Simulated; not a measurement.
# YbPdAs: the cost of one run

Program: an electronic-structure code. Level of theory: DFT PBE+U (U_eff = 6 eV on Yb 4f), scalar-relativistic, plane waves, PAW. These are calculated values, not measurements.

### 1 Starting point

Symmetry: P-62m, No. 189, hexagonal system. The conventional cell has a = 7.010 Å, b = 7.010 Å, c = 4.214 Å, α = 90.00°, β = 90.00°, γ = 120.00°. Yb (site symmetry m2m) is surrounded by 5 As at 2.93 to 2.98 Å and 6 Pd at 3.19 to 3.31 Å. Around As (site symmetry -6) lie 3 Pd at 2.72 Å and 6 Yb at 2.98 Å. As (site symmetry -62m) has 6 Pd at 2.70 Å and 3 Yb at 2.93 Å as nearest neighbours. Around Pd (site symmetry m2m) lie 4 As at 2.70 to 2.72 Å and 2 Pd at 2.92 Å.

Coordinates:

```
Yb As Pd
1.0
     7.00966    0.00000    0.00000
    -3.50483    6.07055    0.00000
     0.00000    0.00000    4.21412
Yb As Pd
3 3 3
Direct
  0.00000 0.58198 0.50000
  0.41802 0.41802 0.50000
  0.58198 0.00000 0.50000
  0.66667 0.33333 0.00000
  0.33333 0.66667 0.00000
  0.00000 0.00000 0.50000
  0.24035 0.00000 0.00000
  0.75965 0.75965 0.00000
  0.00000 0.24035 0.00000
```

An earlier run at PBE+U (U_eff = 6 eV on Yb 4f) left this cell at 19.925 Å³/atom and 0.09 GPa (4×4×4 mesh).

### 2 Coarse mesh, to find the state of the open shells

The input, input.yaml:

```yaml
crystal:
  lattice:
    - [7.0096619277, 0.0, 0.0]
    - [-3.5048309639, 6.0705453013, 0.0]
    - [0.0, 0.0, 4.2141238375]
  atoms:
    - { symbol: Yb, position: [0.0, 0.581978833, 0.5], spin: 1.0 }
    - { symbol: Yb, position: [0.418021167, 0.418021167, 0.5], spin: 1.0 }
    - { symbol: Yb, position: [0.581978833, 0.0, 0.5], spin: 1.0 }
    - { symbol: As, position: [0.6666666667, 0.3333333333, 0.0] }
    - { symbol: As, position: [0.3333333333, 0.6666666667, 0.0] }
    - { symbol: As, position: [0.0, 0.0, 0.5] }
    - { symbol: Pd, position: [0.2403486298, 0.0, 0.0], spin: -1.0 }
    - { symbol: Pd, position: [0.7596513702, 0.7596513702, 0.0], spin: -1.0 }
    - { symbol: Pd, position: [0.0, 0.2403486298, 0.0], spin: -1.0 }
basis:
  ecutwfc: 300
  ecutrho_ratio: 4
kpoints:
  mp_grid: { grid: [3, 3, 3] }
hamiltonian:
  xc: pbe
  hubbard: { sites: [{ species: Yb, l: f, u_eff: 6.0 }] }
scf:
  occupations: { method: gaussian, width: 0.05 }
output:
  forces: true
  stress: true
  eigenvalues: true
  populations: true
  hubbard: { sites: [{ species: Yb, l: f }] }
magnetization:
  spin_polarized: true
```

Command:

```bash
dft run input.yaml --threads 4 --pin off --max-ram 10240MiB --backend cpu --events-out ev --progress --plain --runs-dir out
```

What time and memory should one allow on 4 threads of Arm Neoverse V2, shared host?

About 96 s, with a peak of 0.68 GiB.
